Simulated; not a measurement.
What a change of settings does to a run on AlN

The structure comes from a relaxation in the same program, started in the rocksalt type. Whether it is a known phase or the ground state wasn't checked. The listed cell was then made from it by scaling, straining or moving an atom.

First run: DFT, PBE, all-electron LAPW, scalar-relativistic.

Command: `dft run input.yaml --threads 1 --pin off --max-ram 2048MiB --backend cpu --events-out ev --progress --plain --runs-dir out` The run took about 31 s on 1 thread of a shared machine.

```yaml
crystal:
  lattice:
    - [0.0, 1.9741967065, 2.0352543366]
    - [1.9741967065, 0.0, 2.0352543366]
    - [1.9741967065, 1.9741967065, 0.0]
  atoms:
    - { symbol: Al, position: [0.0, 0.0, 0.0] }
    - { symbol: "N", position: [0.5, 0.5, 0.5] }
kpoints:
  mp_grid: { grid: [14, 14, 14] }
scf:
  occupations: { method: fermi_dirac, width: 0.03 }
hamiltonian:
  xc: pbe
  pseudopotentials: { kind: all_electron, lapw: { basis_error: 0.00025 } }
output:
  forces: true
  stress: true
  eigenvalues: true
```

Result: converged; pressure 17.81 GPa; gap on the k mesh 4.80 eV; 7 SCF iterations.

The input is then changed:

```diff
@@ -8,5 +8,5 @@
     - { symbol: "N", position: [0.5, 0.5, 0.5] }
 kpoints:
-  mp_grid: { grid: [14, 14, 14] }
+  mp_grid: { grid: [5, 5, 5] }
 scf:
   occupations: { method: fermi_dirac, width: 0.03 }
@@ -18,3 +18,5 @@
   stress: true
   eigenvalues: true
+magnetization:
+  spin_polarized: true
```

Question: Predict the outcome of the changed run.

Answer: It converged; pressure 17.82 GPa; moment 0.00 μB; 7 SCF iterations.

The results part of its log:

```
SCF 1 converged in 7 iterations: F = -8099.988462 eV  dr2 = 3.71e-10
SCF converged after 7 iterations
Magnetization: 0.0000 μB (9.0000 up, 9.0000 down)
Absolute magnetization: 0.0000 μB (∫|ρ↑−ρ↓|)
Spin contamination: 0.0000 ħ² per cell (⟨S²⟩ above its minimum at these occupations)
Per-site moments (μB) at R_I (Å): [(0.0, 1.023003217589202), (0.0, 0.9511934594929747)]
Free energy (F): -8099.988462 eV
Harris-Foulkes:  -8099.988462 eV  (|F-HF|=8.49e-10)
Internal energy: -8099.988462 eV  (E = F + TS)
E sigma→0 (E₀):  -8099.988462 eV
Fermi energy:    16.637290 eV
--- Per-component energies (eV) ---
  E_band       = -1135.302242
  E_kinetic    = 8114.507173
  E_xc         = -699.442773
  E_electrostatic = -15515.052861  (all electrons and nuclei)
  E_smearing   = -0.000000  (= −TS)
  E_closure    = 0.000000  (closes the sum)
  E_atoms      = -8085.525438  (free atoms, spherical and without spin; not in F)
  Σ components = -8099.988462   (vs F -8099.988462, Δ=0.00e0)
  Basis errors (estimates in eV, not in F): energy 1.1e-4 per atom: plane waves 1.0e-4 (5.3e-5 summed), levels above the bands 6.2e-171, relativity 5.6e-9, radial functions 9.1e-6, core shells 1.1e-12; eigenvalues (radial functions only) 1.4e-6; not estimated: angular momenta, meshes, grids; target (lapw.basis_error) 2.5e-4; muffin-tin radii N 0.951 Å, Al 1.023 Å
--- Forces (eV/Å), atoms counted from 1 ---
  atom   1  Al     0.00000000     0.00000000    -0.00000000
  atom   2  N      0.00000000     0.00000000    -0.00000000
  max |Σ_I F_I| component: 3.16e-30 eV/Å
--- Stress (GPa, compression-positive) ---
       21.356052       0.000000       0.000000
        0.000000      21.356052       0.000000
        0.000000       0.000000      10.743074
  P = ⅓ Tr σ = 17.8184 GPa (178.184 kbar)
--- Band table (eV; the first three rows and the last of 36) ---
  k-point 0 ↑: bands = ["-360.4784", "-88.0090", "-49.4773", "-49.4564", "-49.4564", "-4.0886", "13.7726", "13.7726", "13.9775", "20.1019", "25.8516", "26.2715", "26.2715"]
  k-point 1 ↑: bands = ["-360.4784", "-88.0077", "-49.4823", "-49.4635", "-49.4575", "-3.2513", "10.6215", "13.3772", "13.4047", "21.2156", "24.8623", "26.4497", "26.9999"]
  k-point 2 ↑: bands = ["-360.4784", "-88.0057", "-49.4944", "-49.4709", "-49.4593", "-1.2186", "6.1709", "12.7206", "12.8348", "20.3562", "25.1061", "25.7840", "27.2485"]
  k-point 17 ↓: bands = ["-360.4784", "-88.0044", "-49.5011", "-49.4718", "-49.4650", "0.3088", "6.6743", "8.8650", "11.4140", "19.8224", "22.4508", "27.2661", "29.9026"]
```
